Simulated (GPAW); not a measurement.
SnO2:

```
Sn O
1.0
     3.02327    0.00000    0.00000
     0.00000    4.96468    0.00000
     0.00000    0.00000    5.97696
Sn O
1 2
Cartesian
  1.5116 2.4823 0.0000
  0.0000 2.4823 4.6364
  0.0000 2.4823 1.3405
```

The cell was built by a generator and needn't be a form met in nature.

```yaml
Program: GPAW 26.7.0
Task: relaxation of cell and atoms
Functional: RPBE
Dispersion: D3(BJ)+ATM
Potentials_or_basis: the program's PAW data sets (release 1.2.1) made for this functional
Cutoff: 800 eV
Basis: pw
k_mesh: 6 × 4 × 3
Occupations: fermi-dirac, width 0.05 eV
Spin: no spin polarisation
```

At the start: pressure -0.4 GPa; volume 29.90 Å³/atom.

**Question.** How do energy, volume and symmetry change on relaxing?

**Answer.** Over 24 steps the energy falls by 15.9 meV/atom and the volume is 20.72 Å³/atom (-30.7 %); space group Pmmm (No. 47, to 0.05 Å).

The path:
```
step  energy change (eV)  largest force (eV/Å)  pressure (GPa)  volume (Å³)
   1              0.0000                0.0863           -0.38        89.71
   2             -0.0013                0.0648           -0.34        89.62
   3             -0.0039                0.0212           -0.08        89.16
   4             -0.0039                0.0155           -0.06        89.14
   5             -0.0041                0.0243            0.08        88.95
   6             -0.0042                0.0433            0.14        88.81
   7             -0.0046                0.0997            0.32        88.17
   8             -0.0055                0.1729            0.55        86.84
   9             -0.0074                0.2374            0.73        84.53
  10             -0.0114                0.2777            0.80        80.85
  11             -0.0166                0.3144            0.87        77.33
  12             -0.0227                0.3313            0.94        73.98
  13             -0.0215                0.2959            1.02        70.79
  14             -0.0276                0.1592            0.40        72.86
  15             -0.0288                0.0711            0.03        72.82
  16             -0.0291                0.0143           -0.25        72.66
  17             -0.0292                0.0067           -0.29        72.57
  18             -0.0298                0.0339           -0.50        71.82
  19             -0.0310                0.0748           -0.72        70.71
  20             -0.0355                0.1454           -1.19        67.27
  21             -0.0403                0.1599           -1.40        62.40
  22             -0.0445                0.1459           -1.00        62.06
  23             -0.0478                0.0550           -0.11        63.12
  24             -0.0477                0.0064            0.05        62.17
```

Final structure:
```
Sn O
1.0
     2.99076    0.00000    0.00000
     0.00000    3.55518    0.00000
     0.00000    0.00000    5.84716
Sn O
1 2
Cartesian
  1.4954 1.7776 0.0000
  0.0000 1.7776 4.4960
  0.0000 1.7776 1.3512
```

Caveat: the k mesh is coarse; the real-space grid changes only in steps as the cell moves; the volume moved by over 15 % at a fixed basis, so the end points are rough.

Run time: the GPAW run behind this (3 atoms in its input) took 12 min on one thread of Arm Neoverse V2. The host was shared with other jobs, which can slow a run.
